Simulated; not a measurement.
Method: DFT PBE, scalar-relativistic, plane waves, PAW. All cells share a 420 eV cutoff and Γ-centred k meshes spaced about 0.3 Å⁻¹ or finer (0.25 for metals, 2π included). No spin polarisation.

A search over trial structures of Pt2Cl gave this relaxed cell.

```cif
data_structure
_symmetry_space_group_name_H-M 'P 1'
_symmetry_Int_Tables_number 1
_cell_length_a 2.8000
_cell_length_b 2.8000
_cell_length_c 7.4604
_cell_angle_alpha 90.000
_cell_angle_beta 90.000
_cell_angle_gamma 120.000
_cell_volume 50.65
loop_
_atom_site_label
_atom_site_type_symbol
_atom_site_fract_x
_atom_site_fract_y
_atom_site_fract_z
_atom_site_occupancy
Pt1 Pt 0.00000 0.00000 0.32934 1
Pt2 Pt 0.00000 0.00000 0.67066 1
Cl1 Cl 0.00000 0.00000 0.00000 1
```

Task: Is it a true minimum?

Result: As far as tested, yes. The phonons on a 3×3×1 q mesh of the computed 3-atom cell show no imaginary mode. (Phonon run: 12×12×6 k mesh, Gaussian smearing of 0.10 eV.) After random moves of the atoms it relaxes back. The optical modes at Γ run from 72 to 187 cm⁻¹, and the highest mode on the mesh lies at 276 cm⁻¹. Pt has 1 Cl at 2.46 Å, 1 Pt at 2.55 Å and 6 Pt at 2.80 Å; Cl has 2 Pt at 2.46 Å and 6 Cl at 2.80 Å. The phonon run warned that its eigensolver hadn't fully converged.

Spin–orbit coupling, which can matter for Pt, is left out. An odd number of electrons in the primitive cell allows no gap without spin; a larger cell or a magnetic state could open one. The cell is a metal run without spin; a magnetic state may lie lower. Phonons of metals hang on the k mesh and the smearing.

Wall times, where recorded: PBE cell relaxation (3 atoms), 24 s on one thread; PBE phonon run, 2.8 min on 3 threads. They ran on Intel Xeon at 2.7 GHz. Launch command of the longer: `dft run input.yaml --threads 3 --pin off --max-ram 7680MiB --backend cpu --events-out ev --progress --plain --runs-dir out`. This isn't a like-for-like benchmark. The hosts were shared with other jobs. The program was a development build.
